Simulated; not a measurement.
## Trial structures of Yb4ScTl: starts and ends

The calculation used DFT PBE, scalar-relativistic, plane waves, PAW. All cells share a 420 eV cutoff and Γ-centred k meshes spaced about 0.3 Å⁻¹ or finer (0.25 for metals, 2π included). Collinear spin in cells that started with moments and kept them past the coarse steps, no spin elsewhere.

Each guess was relaxed in cell and atoms at zero pressure, within the symmetry of its start. Temperature and zero-point effects are left out. Coordination counts all near atoms (those within 1.25 times the shortest distance at each site; a slash parts the counts of unlike sites).

```tsv
guess	made from	start group	V start (Å³/atom)	end group	V end (Å³/atom)	coordination at the end	gap on mesh (eV)	largest moment (μB)	E over the lowest end (meV/atom)
1	ZrTaTe4 type	P-3m1	25.9	P-3m1	31.6	Yb 12, Sc 12, Tl 12	0	0.4	0
2	random cell	P4mm	27.1	P4mm	31.8	Yb 9/12, Sc 9, Tl 9	0	-	135
3	HfZrB4 type	Pmmm	21.6	?	?	?	?	?	?
4	TiNbB4 type	P6/mmm	21.1	P6/mmm	28.9	Yb 11, Sc 14, Tl 14	0	-	28
5	TaWSe4 type	P-6m2	22.3	P-6m2	31.7	Yb 12, Sc 12, Tl 12	0	0.4	15
```

Guess 3 as it starts:

```cif
data_structure
_symmetry_space_group_name_H-M 'Pmmm'
_symmetry_Int_Tables_number 47
_cell_length_a 4.0622
_cell_length_b 4.5355
_cell_length_c 7.0377
_cell_angle_alpha 90.000
_cell_angle_beta 90.000
_cell_angle_gamma 90.000
_cell_volume 129.66
loop_
_atom_site_label
_atom_site_type_symbol
_atom_site_symmetry_multiplicity
_atom_site_Wyckoff_symbol
_atom_site_fract_x
_atom_site_fract_y
_atom_site_fract_z
_atom_site_occupancy
Yb1 Yb 2 r 0.00000 0.50000 0.66842 1
Yb2 Yb 2 t 0.50000 0.50000 0.16513 1
Sc1 Sc 1 d 0.50000 0.00000 0.50000 1
Tl1 Tl 1 a 0.00000 0.00000 0.00000 1
```

Problem. Predict the end of this guess and its energy over the lowest end.

Solution. It ends in space group Pmmm (No. 47), with a = 3.313 Å, b = 5.477 Å, c = 9.768 Å, 29.5 Å³/atom and no gap, without spin. It lies 66 meV/atom over the lowest end, above guess 4 and below guess 2. Counting all near atoms, this end has Yb 11, Sc 14, Tl 14 and the lowest (guess 1) has Yb 12, Sc 12, Tl 12.

```
CELL_PARAMETERS angstrom
3.31340 0.00000 0.00000
0.00000 5.47715 0.00000
0.00000 0.00000 9.76840
ATOMIC_POSITIONS crystal
Yb 0.50000 0.00000 0.66748
Yb 0.50000 0.50000 0.16252
Yb 0.50000 0.50000 0.83748
Yb 0.50000 0.00000 0.33252
Sc 0.00000 0.50000 0.50000
Tl 0.00000 0.00000 0.00000
```

Energies over the elements count from the elements' standard structures at the same level, with no fitted energy shifts.

Problem. Is the lowest end bound against the elements?

Solution. Too close to call: its formation energy is −0.03 eV/atom. The formation energy is too near zero to say whether this cell lies below the elements.

The k mesh leaves some 4 meV/atom of noise in the energy of each metallic cell. Spin–orbit coupling, which can matter for Tl, is left out. A magnetic state wasn't ruled out in cells without spin, among them P4mm. The 4f shell of Yb is treated without a Hubbard U. The magnetic state reached may not be the lowest. Trial moments died out on the coarse mesh in P6/mmm and Pmmm; another magnetic start might hold. Cells relaxed within their symmetry can be saddle points. A lower structure may well exist outside this small set. Some types were kept out of the candidates beforehand, so the set may lack a known form.

Wall time of the runs with 6 atoms in the input, where recorded: PBE single point (2 runs), 1.8 to 2.4 min each; PBE cell relaxation (10 runs), 1.9 to 18 min each. They ran on one thread of Arm Neoverse V1. Launch command: `dft run input.yaml --threads 1 --pin off --max-ram 2560MiB --backend cpu --events-out ev --progress --plain --runs-dir out`. The times give a sense of scale, and aren't a controlled comparison. The hosts were shared with other jobs. The program was a development build.
